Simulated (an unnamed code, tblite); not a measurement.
## A script for NaScSe2 (GFN2-xTB)

These are simulated results from tblite 0.8.0, not measurements. The cell was built from a prototype and was relaxed with r2SCAN in plane waves (unnamed code). It may be hypothetical. All runs are without spin polarisation.

The symmetry is R-3m (No. 166, trigonal); conventional cell a = 3.927 Å, c = 20.638 Å, 22.96 Å³ an atom. Na has 6 Se at 2.98 Å; Sc has 6 Se at 2.72 Å; Se has 3 Sc at 2.72 Å and 3 Na at 2.98 Å.

tblite solves periodic systems at the zone centre alone, so the script builds a cluster of 3×3×1 conventional cells (108 atoms), which folds in a coarse mesh of k points.

run.py reads:

```python
import json
from ase import Atoms
from ase.build import make_supercell
from ase.units import Bohr, GPa, Hartree
from tblite.interface import Calculator

atoms = Atoms(['Na', 'Sc', 'Se', 'Se'],
              cell=[[1.963333, 1.133531, 6.879318], [-1.963333, 1.133531, 6.879318], [-0.0, -2.267062, 6.879318]],
              scaled_positions=[[1.0, 0.0, -0.0], [0.5, 0.5, 0.5], [0.239878, 0.239878, 0.239878], [0.760122, 0.760122, 0.760122]],
              pbc=True)
cluster = make_supercell(atoms, [[3, -3, 0], [0, 3, -3], [1, 1, 1]])
calc = Calculator('GFN2-xTB', cluster.numbers, cluster.positions / Bohr, lattice=cluster.cell[:] / Bohr, periodic=cluster.pbc)
calc.set('temperature', 0.02 / Hartree)
calc.set('max-iter', 150)
res = calc.singlepoint()
levels = res.get('orbital-energies') * Hartree
nv = round(res.get('orbital-occupations').sum() / 2)
cells = len(cluster) // len(atoms)
out = {'energy_per_cell': res.get('energy') * Hartree / cells, 'homo': levels[nv - 1], 'lumo': levels[nv],
       'stress': (-res.get('virial') * Hartree / cluster.get_volume() / GPa).tolist(), 'charges': res.get('charges')[:len(atoms)].tolist(), 'electrons': 2 * nv / cells}
json.dump(out, open('results.json', 'w'))
for key, value in out.items():
    print(key, value)
```

Command: `python run.py`.

What it printed:

```
------------------------------------------------------------
  cycle        total energy    energy error   density error
------------------------------------------------------------
      1     -210.3837546761  -2.1098342E+02   2.2934328E+00
      2     -213.6411341335  -3.2573795E+00   4.2026867E-01
      3     -214.5969261022  -9.5579197E-01   3.2653627E-01
      4     -214.0477899147   5.4913619E-01   4.7215378E-01
      5     -214.4743252104  -4.2653530E-01   3.2541110E-01
      6     -214.4200078601   5.4317350E-02   1.0262673E-01
      7     -214.6215642517  -2.0155639E-01   9.9241865E-02
      8     -214.8097808782  -1.8821663E-01   2.4658519E-02
      9     -214.8038688120   5.9120663E-03   3.0214283E-02
     10     -214.8155106883  -1.1641876E-02   1.6269524E-02
     11     -214.8186170529  -3.1063646E-03   2.8664063E-03
     12     -214.8189104999  -2.9344693E-04   2.3899425E-03
     13     -214.8190536540  -1.4315414E-04   6.3404134E-04
     14     -214.8190581023  -4.4483405E-06   3.0870615E-04
     15     -214.8190595257  -1.4233854E-06   3.3892136E-04
     16     -214.8190564345   3.0912435E-06   7.8774263E-04
     17     -214.8190586218  -2.1872789E-06   1.4736785E-04
     18     -214.8190570567   1.5650526E-06   3.9020296E-04
     19     -214.8190584411  -1.3844101E-06   4.8032689E-05
     20     -214.8190585968  -1.5572044E-07   4.4418625E-05
     21     -214.8190586148  -1.7959394E-08   3.8927044E-05
     22     -214.8190586146   2.2586732E-10   6.2745878E-05
     23     -214.8190586091   5.4871805E-09   1.7891161E-05
------------------------------------------------------------

energy_per_cell -216.5009010815985
homo -10.069297274559725
lumo -8.088539829799494
stress [[0.42298073031968314, -8.563833350283271e-05, -1.0813725379044128e-06], [-8.563833350290869e-05, 0.42288205038534227, -4.716712374957978e-06], [-1.0813725375107572e-06, -4.716712375297919e-06, -5.278310046827077]]
charges [1.3247314522789115, 0.6843895166763734, -1.0045690094161641, -1.0045620079851774]
electrons 16.0
```

The cycle table is in hartree for the whole cluster, and the lines after it are in eV (the energy for one cell). The printed stress is in GPa and positive in compression, and the pressure is its mean diagonal.

GFN2-xTB gives a gap of 1.98 eV. On the same cell, plane-wave PBE (unnamed code, 8×8×8 k points and the special points) gives a gap of 1.28 eV and r2SCAN a gap of 1.65 eV; on shared hosts these took about 11 and 29 core-seconds on the 4-atom cell. Semilocal gaps usually lie below measured ones. xTB was fitted to molecules, so gaps, charges and pressures of solids can be far off, and the gap also depends on the size of the cluster.

The same script was run on cells scaled at fixed shape and fractional coordinates:

```
volume (Å³/atom)  energy (meV/atom)  pressure (GPa, positive in compression)  gap (eV)
           20.21               -1.8                                     0.13      1.81
           21.59               -5.9                                     0.05      1.93
           22.96                0.0                                    -1.48      1.98
           24.34               18.4                                    -2.61      2.00
           25.72               46.4                                    -3.70      1.99
```

A Birch-Murnaghan fit puts the minimum at 21.47 Å³/atom, 6.5 % below the given cell, with a bulk modulus of 19.6 GPa at fixed shape.

xTB was fitted mostly to molecules, and a small cluster samples few k points, so gaps, pressures and kinks along a curve can be far from a solid's.

The runs are scalar-relativistic, without spin-orbit coupling.
